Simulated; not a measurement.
## Charge transition levels of H started in the widest void in zincblende AlP

Supercell of 65 atoms (a = 10.940 Å, b = 10.940 Å, c = 10.940 Å, α = 90.00°, β = 90.00°, γ = 90.00°), the single k point (¼, ¼, ¼) without its symmetry partners, the program with PAW and plane waves, without spin–orbit coupling. Each charge state was relaxed with PBEsol; other functionals are single points on PBEsol atoms; where several starts ran, each row takes the lowest. The valence top and gap of the host come from its small cell on a dense mesh, with the band extrema sought between the mesh points, lined up by the mean potential. Energies hold the monopole and alignment terms (assumed dielectric constant 9.8) and put the Fermi level at the host's valence top.

PBEsol (host gap 1.45 eV):

```tsv
charge	energy less that of q = +1 (eV)	moment (μB)	nearest atoms to the placed atom or the middle of the vacant sites (Å)
+1	0.000	0 (no spin)	P 1.46, Al 1.88, P 2.79, Al 2.88
0	1.361	1.0	Al 2.30, Al 2.32, Al 2.34, Al 2.34
−1	1.675	0 (no spin)	Al 1.89, Al 2.25, Al 2.28, Al 2.28
```

Question: Where do the PBEsol transition levels lie? A level (q/q′) is [E(q′) − E(q)]/(q − q′).

Answer: Among the charges computed, from the valence top: (+1/−1) at 0.84 eV. The state 0 is never the lowest among those computed.

Question: With a host gap of 2.28 eV, estimate where HSE06 puts the levels of the charges +1, −1.

Answer: Among the charges computed, from the valence top: (+1/−1) at 1.36 eV, across charges that are missing here (it is a level only if those are never the lowest).

HSE06 (host gap 2.28 eV):

```csv
charge,energy less that of q = +1 (eV),moment (μB),nearest atoms to the placed atom or the middle of the vacant sites (Å)
+1,0.000,0 (no spin),"P 1.46, Al 1.88, P 2.79, Al 2.88"
−1,2.730,0 (no spin),"Al 1.89, Al 2.25, Al 2.28, Al 2.28"
```

r²SCAN (host gap 1.92 eV):

```
charge  energy less that of q = +1 (eV)  moment (μB)  nearest atoms to the placed atom or the middle of the vacant sites (Å)
    +1                            0.000  0 (no spin)                                        P 1.46, Al 1.88, P 2.79, Al 2.88
     0                            1.679          1.0                                      Al 2.30, Al 2.32, Al 2.34, Al 2.34
    −1                            2.182  0 (no spin)                                      Al 1.89, Al 2.25, Al 2.28, Al 2.28
```

Question: Where do the r²SCAN transition levels lie? A level (q/q′) is [E(q′) − E(q)]/(q − q′).

Answer: Among the charges computed, from the valence top: (+1/−1) at 1.09 eV. The state 0 is never the lowest among those computed.

Each state relaxed from few starts and may have missed a lower structure; the structure can change with the charge, also beyond the atoms listed.

Interstitial hydrogen in AlP behaves as a negative-U, amphoteric centre in both PBEsol and r²SCAN: two neutral atoms would lower their energy by turning into a proton and a hydride. The geometries show why. The proton, with its empty 1s shell, draws on phosphorus electron density and forms a P–H bond of 1.46 Å, while the hydride, with a filled shell, is drawn towards electropositive Al, though even its shortest Al contact of 1.89 Å is long for a normal Al–H bond. Neutral hydrogen keeps an unpaired electron and gains little from either partner, so bonding and relaxation in the charged states outweigh the cost of pairing electrons on one centre.

The (+1/−1) crossing moves up from the valence top as the gap widens but stays slightly above mid-gap with all three functionals, probably because much of the shift comes from a lower valence edge. Among these states, hydrogen would therefore counteract acceptors in p-type material and donors in n-type material. How quickly it can switch between them depends on migration and capture barriers, which these energies don't give.

Cost: 26 timed runs behind this took 0.7 s to 16 min of wall time each (median 6.8 s), on 7 to 8 threads of Arm Neoverse V2 (where recorded), plus one NVIDIA GB200 or GB300 GPU for 17 of the runs. Of these: r2SCAN single point (9 runs), 0.7 to 41 s each on 7 to 8 threads, plus one NVIDIA GB200 or GB300 GPU for 6 of the runs; PBEsol relaxation (65 atoms), 4.8 s on one NVIDIA GB200 GPU, with 8 threads; PBEsol single point (6 runs), 0.7 to 21 s each on 7 to 8 threads, plus one NVIDIA GB300 GPU for 3 of the runs; HSE06 single point (8 runs), 2.8 s to 16 min each on 7 to 8 threads, plus one NVIDIA GB200 or GB300 GPU for 5 of the runs. Launch command of the longest: `dft run in.yaml --threads 8 --pin off --max-ram 118750MiB --runs-dir r --events-out ev --progress --plain --backend cuda --devices 0,`. Each time covers all that its run computed. Some machines were shared with other jobs. The program was a development build.
